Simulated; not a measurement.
# YbN

```xyz
2
Lattice="0.0000 2.4005 2.4005 2.4005 0.0000 2.4005 2.4005 2.4005 0.0000" Properties=species:S:1:pos:R:3 pbc="T T T"
Yb    0.0000    0.0000    0.0000
N     2.4005    2.4005    2.4005
```

Atoms are numbered in the order listed.

The cell was built from the rocksalt type and relaxed in the same program, and has space group Fm-3m; it needn't be a known or the stable phase.

Where the f shell is localised, expect the real compound to differ from this run without U.

Spin–orbit coupling is left out, though it moves levels of the heavy atoms by tenths of an eV or more.

Methods: DFT, PBE, all-electron LAPW, scalar-relativistic; DFT, PBE, PAW with the program's default frozen-core files, scalar-relativistic.

For LAPW: a Γ-centred 14×14×14 k mesh, Fermi–Dirac smearing of 0.08 eV, basis error target 0.25 meV/atom, no spin polarisation. PAW takes a cutoff of 420 eV at this cell. The runs share mesh, smearing and spin set-up. Values come from LAPW unless marked.

```yaml
Pressure_at_this_cell: 0.03 GPa
Volume_per_atom: 13.83 Å³
```

**Question.** Give the computed value. Band gap.

**Answer.** none: with an odd electron count and no spin polarisation the bands can't all be full, a metal in this set-up (spin order or a larger cell could open a gap).

**Question.** Density of states at the Fermi level (0.2 eV bin): what does the calculation give?

**Answer.** 2.88 states/eV per cell.

**Question.** Bader charges (from the PAW run): what does the calculation give?

**Answer.** Yb1 +1.68, N2 -1.68 e.

**Question.** Löwdin charges (with 0.04 e of the cell spilling out of the atomic basis, so their sizes and signs hang on that basis): what does the calculation give?

**Answer.** Yb1 0.51, N2 -0.47 e.

Time and hardware: of two timed runs behind this (inputs of 2 atoms), the shorter took 12 s of wall time and the longer 56 s, on one thread of Arm Neoverse V2. Launch command: `dft run input.yaml --threads 1 --pin off --max-ram 2048MiB --backend cpu --events-out ev --progress --plain --runs-dir out`. The hosts were shared with other jobs. The program was a development build.
